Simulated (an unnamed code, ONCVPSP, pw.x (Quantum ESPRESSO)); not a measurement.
**Equation-of-state test of one ONCV potential (magnesium)**

| Property | Result |
| --- | --- |
| Element | Mg |
| Generator | ONCVPSP 4.0.1.1 (patched build) |
| Type | optimised norm-conserving Vanderbilt (ONCV) |
| Functional | PBEsol |
| Relativity | scalar-relativistic |
| Frozen core | [Ne] |
| Valence charge | 2 |
| Reference configuration | 3s2 |
| Partial waves | 3s: rc 1.95 bohr, ncon 4, nbas 8, qcut 3.8 1/bohr, local; p scattering state at 0.33 Ha: rc 2.65 bohr, ncon 4, nbas 8, qcut 3.3 1/bohr, 2 projectors, debl 1.7 Ha; d scattering state at 0.46 Ha: rc 1.95 bohr, ncon 4, nbas 8, qcut 4.9 1/bohr, 3 projectors, debl 1 Ha |
| Local potential | the s channel |
| Core correction | none |

In the p channel the program set the typed energies aside and used 0.050, 1.750 Ha.

Atomic tests: cutoffs needed: 3.9 Ha and 5.3 Ha (the cutoffs (Ha) at which the residual kinetic energy of the hardest occupied pseudo-wave falls to 1 and 0.1 mHa per electron) The cutoffs count occupied waves only; projector 3 of the d channel, the hardest unoccupied one, needs 15 Ha at the loose tolerance.; ghost test: no bound ghost flagged; no localised positive-energy state flagged; configuration tests: 1 of 4 tests not solved or not reliable.

Crystal test: bcc Mg in pw.x 7.5, no spin, 13³ k-points, Fermi–Dirac smearing 0.01 Ry, cutoffs 35/140 Ry. The reference is all-electron LAPW (unnamed code) with the same functional, mesh and smearing; V0 and B0 come from Birch–Murnaghan fits to the pressures at five volumes. Errors are pseudo minus all-electron; Δ is the rms difference of the E(V) curves that follow from these fits, minima aligned, over ±6 % about the mean V0. Mesh and smearing are coarse, so the numbers serve the comparison and aren't converged zero-temperature values; the lattice is a test structure that the element need not adopt.

| V (Å³/atom) | P all-electron (GPa) | P pseudo (GPa) |
| --- | --- | --- |
| 21.324 | 2.25 | 2.53 |
| 21.885 | 1.14 | 1.44 |
| 22.446 | 0.16 | 0.46 |
| 23.007 | -0.70 | -0.40 |
| 23.568 | -1.46 | -1.16 |

All-electron: a0 = 3.559 Å (V0 = 22.55 Å³/atom), B0 = 36.1 GPa.

Pseudopotential: mean pressure error (GPa): +0.30; a0 (Å): 3.569; a0 error (%): +0.29; B0 error (%): -3.8; Δ (meV/atom): 1.5. Atomic configuration tests: 1 of 4 tests not solved or not reliable.

Q: At the middle volume, how do free energy and pressure move when the wave cutoff is lowered (ecutrho kept at four times it)?

A:

| cutoff (Ry) | shift of F (meV/atom) | shift of P (GPa) |
| --- | --- | --- |
| 16 | +1.5 | -0.01 |
| 21 | +0.3 | -0.00 |
| 28 | +0.1 | +0.00 |

Input at the middle volume:

```
&control
  calculation='scf', prefix='x', pseudo_dir='./', outdir='./tmp', tstress=.true., disk_io='none'
/
&system
  ibrav=0, nat=1, ntyp=1, ecutwfc=35, ecutrho=140, nbnd=8,
  occupations='smearing', smearing='fd', degauss=0.01
/
&electrons
  conv_thr=1e-09, mixing_beta=0.4, electron_maxstep=70
/
ATOMIC_SPECIES
Mg 1.0 Mg.UPF
CELL_PARAMETERS angstrom
  -1.77702276 1.77702276 1.77702276
  1.77702276 -1.77702276 1.77702276
  1.77702276 1.77702276 -1.77702276
ATOMIC_POSITIONS crystal
Mg 0.0000 0.0000 0.0000
K_POINTS automatic
13 13 13 0 0 0
```

```bash
pw.x < Mg.scf.in > Mg.scf.out
```

Lines of the output:

```
Message from routine setup:
     using ibrav=0 with symmetry is DISCOURAGED, use correct ibrav instead
     lattice parameter (alat)  =       5.8164  a.u.
     unit-cell volume          =     151.4731 (a.u.)^3
     number of electrons       =         2.00
     number of Kohn-Sham states=            8
     kinetic-energy cutoff     =      35.0000  Ry
     charge density cutoff     =     140.0000  Ry
     scf convergence threshold =      1.0E-09
     Exchange-correlation= PBESOL
     number of k points=    84  Fermi-Dirac smearing, width (Ry)=  0.0100
     iteration #  1     ecut=    35.00 Ry     beta= 0.40
     total energy              =      -1.77135857 Ry
     estimated scf accuracy    <       0.00342152 Ry
     iteration #  2     ecut=    35.00 Ry     beta= 0.40
     total energy              =      -1.77139815 Ry
     estimated scf accuracy    <       0.00121485 Ry
     iteration #  3     ecut=    35.00 Ry     beta= 0.40
     total energy              =      -1.77140372 Ry
     estimated scf accuracy    <       0.00000013 Ry
     iteration #  4     ecut=    35.00 Ry     beta= 0.40
     total energy              =      -1.77140398 Ry
     estimated scf accuracy    <       0.00000020 Ry
     iteration #  5     ecut=    35.00 Ry     beta= 0.40
     the Fermi energy is     3.7735 ev
!    total energy              =      -1.77140399 Ry
     estimated scf accuracy    <          4.0E-10 Ry
     smearing contrib. (-TS)   =      -0.00214534 Ry
     The total energy is F=E-TS. E is the sum of the following terms:
     one-electron contribution =       1.25588402 Ry
     hartree contribution      =       0.00413574 Ry
     xc contribution           =      -0.86183350 Ry
     ewald contribution        =      -2.16744490 Ry
     convergence has been achieved in   5 iterations
          total   stress  (Ry/bohr**3)                   (kbar)     P=        4.63
     Message from routine punch:
     Nothing written, as per user request (disk_io='none')
```

The run at the middle volume (84 k-points, 5 iterations) took about 6.7 s on one core of a shared host (Neoverse-N1, 64 threads, 124 GiB, load 57).
